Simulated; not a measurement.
# YN: a single-point run

Wanted: a converged single-point run for YN, and a check of what comes out. The structure is shown as the input types it. The cell is built on a prototype (CsCl type) and needn't be the phase found in nature.

Method: density functional or hybrid calculation with the settings of its input, plane waves (as first typed).

1 further run of the same task is left out (it didn't finish). Runs told in other sessions of the task aren't counted.

### Step 1. The system as given

Symmetry: Pm-3m, No. 221, cubic system. Conventional cell: a = 2.981 Å, b = 2.981 Å, c = 2.981 Å, α = 90.00°, β = 90.00°, γ = 90.00°. Y (site symmetry m-3m) has 8 N at 2.58 Å in its first shell of neighbours. N (site symmetry m-3m) is surrounded by 8 Y at 2.58 Å.

Coordinates:

```cif
data_structure
_symmetry_space_group_name_H-M 'Pm-3m'
_symmetry_Int_Tables_number 221
_cell_length_a 2.9814
_cell_length_b 2.9814
_cell_length_c 2.9814
_cell_angle_alpha 90.000
_cell_angle_beta 90.000
_cell_angle_gamma 90.000
_cell_volume 26.50
loop_
_atom_site_label
_atom_site_type_symbol
_atom_site_symmetry_multiplicity
_atom_site_Wyckoff_symbol
_atom_site_fract_x
_atom_site_fract_y
_atom_site_fract_z
_atom_site_occupancy
Y1 Y 1 a 0.00000 0.00000 0.00000 1
N1 N 1 b 0.50000 0.50000 0.50000 1
```

### Step 2. The calculation

Input file input.yaml:

```yaml
crystal:
  lattice:
    - [2.9814450349, 0.0, 0.0]
    - [0.0, 2.9814450349, 0.0]
    - [0.0, 0.0, 2.9814450349]
  atoms:
    - { symbol: "Y", position: [0.0, 0.0, 0.0] }
    - { symbol: "N", position: [0.5, 0.5, 0.5] }
kpoints:
  mp_grid: { grid: [6, 6, 6] }
hamiltonian:
  xc: pbe
scf:
  occupations: { method: fermi_dirac, width: 0.02 }
  n_extra_bands: 4
  convergence: { dr2_threshold: 0.01 }
  max_iter: 70
output:
  forces: true
  stress: true
  eigenvalues: true
```

Command:

```sh
> dft run input.yaml --threads 4 --pin off --max-ram 3686MiB --backend cpu --events-out ev --progress --plain --runs-dir out
```

**Question.** How will this run end, and is anything wrong with its input?

This run ends as converged, with warnings (force scf threshold loose, stress scf threshold loose). Its log warns: «scf.convergence.dr2_threshold = 1e-2 eV is looser than this run's default, which is 1e-7 eV or tighter. The error in the forces grows as the threshold's square root ...»

The threshold asked is loose, but the program put off the close and ended at dr2 = 7.9e-11, so little accuracy was lost here.

The test: delete scf.convergence.dr2_threshold (the default then holds).

Of two timed runs behind this (inputs of 2 atoms), the shorter took 0.43 s of wall time and the longer 0.47 s, on 4 threads of Arm Neoverse N1. Of these: PBE single point, 0.43 s. The hosts were shared, and the program was a development build.
